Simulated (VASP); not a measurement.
**LiBr: single point with PBE**

Crystal: LiBr.

```
Li Br
1.0
     4.17709    0.00000    0.00000
    -2.08854    3.61746    0.00000
     0.00000    0.00000   20.36292
Li Br
6 6
Direct
  0.00000 0.00000 0.00009
  0.33333 0.66667 0.16612
  0.66667 0.33333 0.33309
  0.00000 0.00000 0.50009
  0.66667 0.33333 0.66612
  0.33333 0.66667 0.83309
  0.00000 0.00000 0.12529
  0.33333 0.66667 0.29175
  0.66667 0.33333 0.45866
  0.00000 0.00000 0.62529
  0.66667 0.33333 0.79175
  0.33333 0.66667 0.95866
```

The cell was built by a generator and needn't be a form met in nature.

| Quantity | Value |
| --- | --- |
| Program | VASP 6.6.1 |
| Task | single point |
| Functional | PBE |
| Potentials or basis | VASP PAW PBE potentials, release 64 (Li_sv, Br) |
| Cutoff | 520 eV |
| k mesh | 6 × 6 × 2 |
| Occupations | gaussian, width 0.02 eV |
| Spin | no spin polarisation |
| Dipole correction | no |
| Further INCAR settings | ALGO = Fast; EDIFF = 1e-07; NBANDS = 42 |

```
Band gap on the k mesh : 4.93 eV, direct
```

Forces in eV/Å, atoms in the order of the input:
```
Li   0.000  0.000 -0.002
Li   0.000  0.000 -0.001
Li   0.000  0.000  0.002
Li   0.000  0.000 -0.002
Li   0.000  0.000 -0.001
Li   0.000  0.000  0.002
Br   0.000  0.000  0.003
Br   0.000  0.000 -0.001
Br   0.000  0.000  0.000
Br   0.000  0.000  0.003
Br   0.000  0.000 -0.001
Br   0.000  0.000  0.000
```

Levels at points of the mesh, in eV from the valence-band top:
```tsv
k point	band 26	band 27	band 28	band 29	band 30	band 31	band 32	band 33	band 34	band 35
(0.00, 0.00, 0.00)	-0.10	-0.10	-0.02	-0.02	0.00	4.93	5.63	5.65	6.61	6.66
(0.50, 0.00, 0.00)	-0.52	-0.47	-0.46	-0.37	-0.31	5.90	6.11	6.59	6.68	7.22
(0.00, 0.00, 0.50)	-0.18	-0.04	-0.04	-0.04	-0.04	5.14	5.14	6.20	6.20	6.88
(0.50, 0.00, 0.50)	-0.60	-0.42	-0.42	-0.35	-0.35	5.97	5.97	6.74	6.74	7.16
```

Run time: 7.8 min on 1 thread of Intel(R) Xeon(R) Platinum 8488C (Sapphire Rapids) (shared host), peak memory 0.44 GiB.

 A k mesh can miss the band edges.
